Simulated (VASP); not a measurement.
# PbO, Born charge from the Berry-phase polarisation: which settings are enough?

PbO, P4/nmm (no. 129), 4 atoms in the cell. PBE with D3(BJ), Born charge from Berry-phase polarisation; PAW potentials Pb_d, O (PBE set). VASP 6.6.1.

Wanted: Born charge by displacement within 0.02 e.

Geometry: relaxed with this functional.

The series start from k mesh: 6x6x4; Displacement (Å): 0.02; Plane-wave cutoff (eV): 520; SCF threshold (eV): 1e-7; Precision mode: Accurate. Each series keeps the choices made before it, and each single choice may use up half of a tolerance. Times cover all steps of a run.

## k mesh

| k mesh | Born charge by displacement (e) | Time (s) |
|---|---|---|
| 2x2x2 | 3.300 | 705 |
| 4x4x4 | 3.205 | 779 |
| 6x6x4 | 3.195 | 841 |
| 6x6x6 | 3.196 | 902 |
| 8x8x6 | 3.192 | 982 |
| 10x10x8 (reference) | 3.191 | 1340 |

## Displacement (Å)

| Displacement (Å) | Born charge by displacement (e) | Time (s) |
|---|---|---|
| 0.02 | 3.195 | 841 |
| 0.005 | 3.196 | 814 |
| 0.05 | 3.193 | 806 |

## Plane-wave cutoff (eV)

| Plane-wave cutoff (eV) | Born charge by displacement (e) | Time (s) |
|---|---|---|
| 320 | 3.189 | 281 |
| 400 | 3.194 | 450 |
| 460 | 3.195 | 483 |
| 520 | 3.195 | 841 |
| 640 (reference) | 3.195 | 917 |

## SCF threshold (eV)

| SCF threshold (eV) | Born charge by displacement (e) | Time (s) |
|---|---|---|
| 0.001 | 3.191 | 260 |
| 0.0001 | 3.191 | 260 |
| 1e-5 | 3.189 | 269 |
| 1e-7 (reference) | 3.189 | 281 |

## Precision mode

| Precision mode | Born charge by displacement (e) | Time (s) |
|---|---|---|
| Accurate | 3.191 | 260 |
| Normal | 3.191 | 256 |
| Single | 3.192 | 261 |

## Question

The rows run from the loosest to the tightest (no order: displacement, precision mode). For each series: choose the loosest value from which every tighter one stays within half of the tolerance; where there is no order, keep the first row unless others stay within half of the tolerance and take at least 30 % less time, and then take the fastest.

## Answer

- k mesh: 6x6x4
- Displacement (Å): 0.02
- Plane-wave cutoff (eV): 320
- SCF threshold (eV): 0.001
- Precision mode: Accurate

## All choices together

| Input | Born charge by displacement (e) | Time (s) |
|---|---|---|
| program defaults, k mesh 4x4x4 (naive) | no result | 699 |
| chosen settings | 3.191 | 260 |
| reference settings throughout | 3.191 | 1380 |

The tolerance is met.

## The input

INCAR.step1:
```
SYSTEM = PbO
PREC = Accurate
ENCUT = 320
EDIFF = 1E-8
ISMEAR = 0
SIGMA = 0.02
LREAL = .False.
LASPH = .True.
ALGO = Normal
NELM = 120
LWAVE = .False.
LCHARG = .False.
GGA = PE
IVDW = 12
LEPSILON = .True.
KPAR = 4
```

INCAR.step2, as INCAR.step1 but for:
```
- EDIFF = 1E-8
- LEPSILON = .True.
- KPAR = 4
+ EDIFF = 0.001
+ LCALCPOL = .True.
+ DIPOL = 0.127 0.213 0.319
+ KPAR = 1
```

KPOINTS.step1:
```
k-points
0
Gamma
  8 8 8
```

KPOINTS.step2:
```
Automatic mesh
0
Gamma
  6 6 4
  0 0 0
```

POSCAR.step1:
```
PbO
1.0
    4.0356834603      0.0000000000      0.0000000000
    0.0000000000      4.0356834603      0.0000000000
    0.0000000000      0.0000000000      4.9660954185
Pb O
2 2
Direct
    0.5000000000      0.0000000000      0.7608209013
    0.0000000000      0.5000000000      0.2391790987
    0.5000000000      0.5000000000      0.0000000000
    0.0000000000      0.0000000000      0.0000000000
```

POSCAR.step2:
```
OPb
 1.0000000000000000
     4.0356834603070766    0.0000000000000000    0.0000000000000000
     0.0000000000000000    4.0356834603070766    0.0000000000000000
     0.0000000000000000   -0.0000000000000000    4.9660954185205419
 Pb  O
   2   2
Direct
  0.4950442099345229  0.0000000000000000  0.7608209013204243
  0.0000000000000000  0.5000000000000000  0.2391790986795756
  0.5000000000000000  0.5000000000000000  0.0000000000000000
  0.0000000000000000  0.0000000000000000  0.0000000000000000
```

POSCAR.step3:
```
OPb
 1.0000000000000000
     4.0356834603070766    0.0000000000000000    0.0000000000000000
     0.0000000000000000    4.0356834603070766    0.0000000000000000
     0.0000000000000000   -0.0000000000000000    4.9660954185205419
 Pb  O
   2   2
Direct
  0.5049557900654771  0.0000000000000000  0.7608209013204243
  0.0000000000000000  0.5000000000000000  0.2391790986795756
  0.5000000000000000  0.5000000000000000  0.0000000000000000
  0.0000000000000000  0.0000000000000000  0.0000000000000000
```

Commands (each step's output is kept before the next begins):
```
cat potpaw_PBE.64/Pb_d/POTCAR potpaw_PBE.64/O/POTCAR > POTCAR
cp INCAR.step1 INCAR
cp KPOINTS.step1 KPOINTS
cp POSCAR.step1 POSCAR
mpirun -np 4 vasp_std > vasp.out
rm WAVECAR CHG
cp INCAR.step2 INCAR
cp KPOINTS.step2 KPOINTS
cp POSCAR.step2 POSCAR
mpirun -np 4 vasp_std > vasp.out
rm WAVECAR CHG
cp POSCAR.step3 POSCAR
mpirun -np 4 vasp_std > vasp.out
```

Limits: the times include a perturbation run on a fixed dense mesh, made for comparison, which the Berry-phase charge doesn't need; differences of forces, stresses or dipoles magnify SCF noise, so a threshold of 1e-7 eV is safer than a looser one that happens to pass; the cell was relaxed beforehand at a higher cutoff and on a dense mesh; whether these settings would do for relaxing it wasn't tried.

The chosen input took VASP 6.6.1 260 s on 4 cores (Intel Xeon Platinum 8259CL @ 2.50GHz (Skylake/Cascade Lake)), a shared host.

## An input that fails: wide smearing, so the filled bands are not separate

VASP's message: The calculation of the macroscopic polarization by means of the Berry-phase expressions (LCALCPOL=.TRUE.) requires your system to be insulating. This does not seem to be the case. VASP will skip this part of your ….

Changes against the starting input:
```
(steps 2 and 3)
- ISMEAR = 0
- SIGMA = 0.02
+ ISMEAR = -1
+ SIGMA = 1.0
```
